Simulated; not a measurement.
# MgF₂: phonon heat capacity and phonon entropy against temperature

Harmonic vibrational free energy, entropy and heat capacity at constant volume, per atom, from the force constants of a q mesh, imaginary modes left out; plane waves with PAW datasets, Gamma-centred k mesh. The results are calculated, by an electronic-structure code.

Structure of every row (space group Pbcn, No. 60):
```
CELL_PARAMETERS angstrom
4.66200 0.00000 0.00000
0.00000 5.64410 0.00000
0.00000 0.00000 5.12290
ATOMIC_POSITIONS crystal
Mg 0.00000 0.65698 0.75000
Mg 0.50000 0.84302 0.25000
Mg 0.00000 0.34302 0.25000
Mg 0.50000 0.15698 0.75000
F 0.72819 0.11610 0.41764
F 0.77181 0.38390 0.91764
F 0.22819 0.38390 0.58236
F 0.27181 0.11610 0.08236
F 0.27181 0.88390 0.58236
F 0.22819 0.61610 0.08236
F 0.77181 0.61610 0.41764
F 0.72819 0.88390 0.91764
```

Settings of every row: functional PBE; dispersion none; spin none; wave cutoff 420 eV; k mesh 6x4x6; occupations fixed; smearing width 0 eV; pressure 0 GPa; phonon method linear response; q mesh 2x1x1.

Limits: coarse q mesh; phonon interpolation lacks quadrupole term; the cell comes from a prototype or a list of computed structures and needn't be the stable phase.

| row | temperature (K) | phonon heat capacity (kB/atom) | phonon entropy (kB/atom) | phonon free energy (meV/atom) |
| --- | --- | --- | --- | --- |
| 1 | 200 | 2.021 | 1.46 | 47.7 |
| 2 | 300 | 2.481 | 2.38 | 31 |
| 3 | 400 | 2.687 | 3.125 | 7.2 |
| 4 | 500 | 2.793 | 3.738 | -22.5 |
| 5 | 600 | 2.853 | 4.253 | -57 |
| 6 | 700 | 2.891 | 4.695 | -95.6 |
| 7 | 800 | 2.916 | 5.083 | -137.7 |
| 8 | 900 | ? | ? | ? |
| 9 | 1000 | 2.946 | 5.737 | -231.2 |

Question: what phonon heat capacity and phonon entropy should row 8 give?

Worked fit of phonon heat capacity. At high temperature a harmonic heat capacity falls short of its limit by a term in 1/T², so take t = (100 K / T)². The shown rows have t = 0.25, 0.11111, 0.0625, 0.04, 0.02778, 0.02041, 0.01562, 0.01. Least squares give phonon heat capacity = 2.9962 − 5.2602 × t + 5.443 × t² kB/atom; a straight line predicts inner rows, each left out in turn, worse (root mean square 0.03 against 0.0028 kB/atom). The rows lie off it by 0.000, 0.002, -0.002, -0.002, -0.001, 0.000, 0.001, 0.002. The constant, 2.9962 kB/atom, is to be held against the harmonic limit of 3 k_B an atom. The withheld row has t = 0.01235, so the fit gives 2.9962 − 5.2602 × (0.01235) + 5.443 × (0.01235)² = 2.932 kB/atom.

The calculation gave 2.933 kB/atom. The fit lies 0.001 kB/atom (0.11 % of the column's range) below it, one unit of the last digit.

Worked fit of phonon entropy. Entropy rises as the heat capacity times the change of ln T, so take t = ln(T / 300 K). The shown rows have t = -0.4055, 0, 0.2877, 0.5108, 0.6931, 0.8473, 0.9808, 1.204. Least squares give phonon entropy = 2.4039 + 2.46786 × t + 0.26135 × t² kB/atom; a straight line predicts inner rows, each left out in turn, worse (root mean square 0.058 against 0.018 kB/atom). The rows lie off it by 0.014, -0.024, -0.011, 0.005, 0.013, 0.012, 0.007, -0.017 (root mean square 0.014 kB/atom), a smooth pattern that one more power would take up: the form is only approximate. The slope at t = 0, 2.47 kB/atom, estimates the heat capacity at 300 K. The withheld row has t = 1.0986, so the fit gives 2.4039 + 2.46786 × (1.0986) + 0.26135 × (1.0986)² = 5.431 kB/atom.

The calculation gave 5.428 kB/atom. The fit lies 0.003 kB/atom (0.07 % of the column's range) above it; its largest miss of a shown row is 0.024 kB/atom.

The other values of row 8: phonon free energy -183 meV/atom.

The PBE phonon run behind this took 27 min of wall time on one thread of Arm Neoverse V1, with a peak memory of 1.8 GiB. The command was `dft run input.yaml --threads 1 --pin off --max-ram 2560MiB --backend cpu --events-out ev --progress --plain --runs-dir out`. The host was shared, and the program was a development build.
